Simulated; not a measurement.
# HfPd (CsCl type): equation of state and elastic constants

The task here is to estimate one member of a computed series from the others.

Program: an electronic-structure code. Level of theory: DFT PBEsol, scalar-relativistic, plane waves, PAW. These are calculated values, not measurements.

## Starting point

The structure is cubic, space group Pm-3m (No. 221). Conventional cell: a = 3.284 Å, b = 3.284 Å, c = 3.284 Å, α = 90.00°, β = 90.00°, γ = 90.00°. Around Hf (site symmetry m-3m) lie 8 Pd at 2.84 Å. Pd (site symmetry m-3m) has 8 Hf at 2.84 Å as nearest neighbours.

Structure file:

```cif
data_structure
_symmetry_space_group_name_H-M 'Pm-3m'
_symmetry_Int_Tables_number 221
_cell_length_a 3.2838
_cell_length_b 3.2838
_cell_length_c 3.2838
_cell_angle_alpha 90.000
_cell_angle_beta 90.000
_cell_angle_gamma 90.000
_cell_volume 35.41
loop_
_atom_site_label
_atom_site_type_symbol
_atom_site_symmetry_multiplicity
_atom_site_Wyckoff_symbol
_atom_site_fract_x
_atom_site_fract_y
_atom_site_fract_z
_atom_site_occupancy
Hf1 Hf 1 a 0.00000 0.00000 0.00000 1
Pd1 Pd 1 b 0.50000 0.50000 0.50000 1
```

An earlier run at PBEsol left this cell at 17.705 Å³/atom and 0.00 GPa (10×10×10 mesh).

Volume factors to run: 0.980, 1.020, 0.960, 1.040.

Set-up of the first run:

The input, input.yaml:

```yaml
crystal:
  lattice:
    - [3.2617696957, 0.0, 0.0]
    - [0.0, 3.2617696957, 0.0]
    - [0.0, 0.0, 3.2617696957]
  atoms:
    - { symbol: Hf, position: [0.0, 0.0, 0.0] }
    - { symbol: Pd, position: [0.5, 0.5, 0.5] }
basis:
  ecutwfc: 420
  ecutrho_ratio: 4
kpoints:
  mp_grid: { grid: [10, 10, 10] }
hamiltonian:
  xc: pbesol
scf:
  occupations: { method: gaussian, width: 0.05 }
output:
  forces: true
  stress: true
  eigenvalues: true
```

Steps of the session up to this table: Volume × 0.980; Scaling the volume by 1.020; At 0.960 of the relaxed volume; Volume × 1.040.

One table of the session follows, with a row left open; its other results are not shown here.

It belongs to the step «Energy and pressure against volume». 

| volume (Å³/atom) | energy (meV/atom) | pressure (GPa) |
| --- | --- | --- |
| 16.997 | 15.59 | 7.44 |
| 17.351 | 3.71 | 3.51 |
| 17.705 | 0.00 | 0.00 |
| 18.059 | ? | ? |
| 18.414 | 13.76 | -5.99 |

**Question.** Estimate the row for volume (Å³/atom) = 18.059.

Worked estimate for «energy (meV/atom)». A straight line through the neighbours (17.705, 0.00) and (18.414, 13.76) gives 0.00 + (13.76 − 0.00) × (18.059 − 17.705) / (18.414 − 17.705) = 6.87; a parabola fitted to 3 rows on both sides gives 3.34.

As computed: energy (meV/atom): 3.59; pressure (GPa): -3.16. In «energy (meV/atom)» the line misses by +3.28 and the parabola by -0.25.

Wall-clock times with 2 atoms in the input, where recorded: PBEsol single point (5 runs), 1.6 to 4.3 s each; PBEsol elastic-constant run, 17 s. They ran on 4 threads (processor not recorded). This isn't a like-for-like benchmark. The program was a development build.
